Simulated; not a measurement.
Theory: DFT PBE, scalar-relativistic, plane waves, PAW. Settings: cutoff 420 eV, Γ-centred meshes spaced at most about 0.3 Å⁻¹, and about 0.25 Å⁻¹ or finer for metals (2π included), Gaussian smearing. No spin polarisation in the final relaxations.

Temperature and zero-point effects are left out. All come from trial cells, and lower structures may exist.

**Question.** Order these relaxed structures of HfAl₃N₄ by energy, lowest first, with the energy over the lowest of them.
A.

Space group P4/mmm (No. 123). a = 3.015 Å, b = 3.015 Å, c = 8.470 Å, α = 90.00°, β = 90.00°, γ = 90.00°
```tsv
atom	site	symmetry	x	y	z
Hf	1d	4/mmm	0.5000	0.5000	0.5000
Al	2g	4mm	0.0000	0.0000	0.7656
Al	1c	4/mmm	0.5000	0.5000	0.0000
N	1a	4/mmm	0.0000	0.0000	0.0000
N	2h	4mm	0.5000	0.5000	0.2319
N	1b	4/mmm	0.0000	0.0000	0.5000
```

B.

Space group P-4m2 (No. 115). a = 3.230 Å, b = 3.230 Å, c = 9.043 Å, α = 90.00°, β = 90.00°, γ = 90.00°
```tsv
atom	site	symmetry	x	y	z
Hf	1d	-4m2	0.0000	0.0000	0.5000
Al	1a	-4m2	0.0000	0.0000	0.0000
Al	2f	2mm.	0.5000	0.5000	0.2341
N	2g	2mm.	0.5000	0.0000	0.1168
N	2g	2mm.	0.0000	0.5000	0.3529
```

C.

Space group P-6m2 (No. 187). a = 2.938 Å, b = 2.938 Å, c = 10.440 Å, α = 90.00°, β = 90.00°, γ = 120.00°
| atom | site | symmetry | x | y | z |
| --- | --- | --- | --- | --- | --- |
| Hf | 1f | -6m2 | 0.6667 | 0.3333 | 0.5000 |
| Al | 1e | -6m2 | 0.6667 | 0.3333 | 0.0000 |
| Al | 2h | 3m. | 0.3333 | 0.6667 | 0.7570 |
| N | 2g | 3m. | 0.0000 | 0.0000 | 0.6391 |
| N | 2g | 3m. | 0.0000 | 0.0000 | 0.1215 |

D.

Space group Pm-3m (No. 221). a = 4.272 Å, b = 4.272 Å, c = 4.272 Å, α = 90.00°, β = 90.00°, γ = 90.00°
```tsv
atom	site	symmetry	x	y	z
Hf	1b	m-3m	0.5000	0.5000	0.5000
Al	3d	4/mm.m	0.0000	0.0000	0.5000
N	3c	4/mm.m	0.5000	0.5000	0.0000
N	1a	m-3m	0.0000	0.0000	0.0000
```

**Answer.** B (0 meV/atom), A (84 meV/atom), D (197 meV/atom), C (390 meV/atom). Forms: B Hf and Al ordered on zinc blende sites, P-4m2; A Hf and Al ordered on rock salt sites, P4/mmm; D Hf and Al ordered on rock salt sites, Pm-3m; C P-6m2. Counting N atoms around Al and Hf (those within 1.25 times the shortest such distance or 1.15 times the sum of covalent radii): B has Hf 4, Al 4; A has Hf 6, Al 6; D has Hf 6, Al 6; C has Hf 6, Al 6.

These runs have no spin–orbit coupling, which can matter for Hf. Cells relaxed within their symmetry can be saddle points. Some candidate types were left out of the draw beforehand, so a known form may be missing.

Cost: 4 of the runs behind this (PBE cell relaxation; inputs of 8 atoms) took 41 s to 1.8 min of wall time each, on one thread of Intel Xeon Platinum 8259CL (Skylake/Cascade Lake). Launch command: `dft run input.yaml --threads 1 --pin off --max-ram 2560MiB --backend cpu --events-out ev --progress --plain --runs-dir out`. The hosts were shared, and the program was a development build.
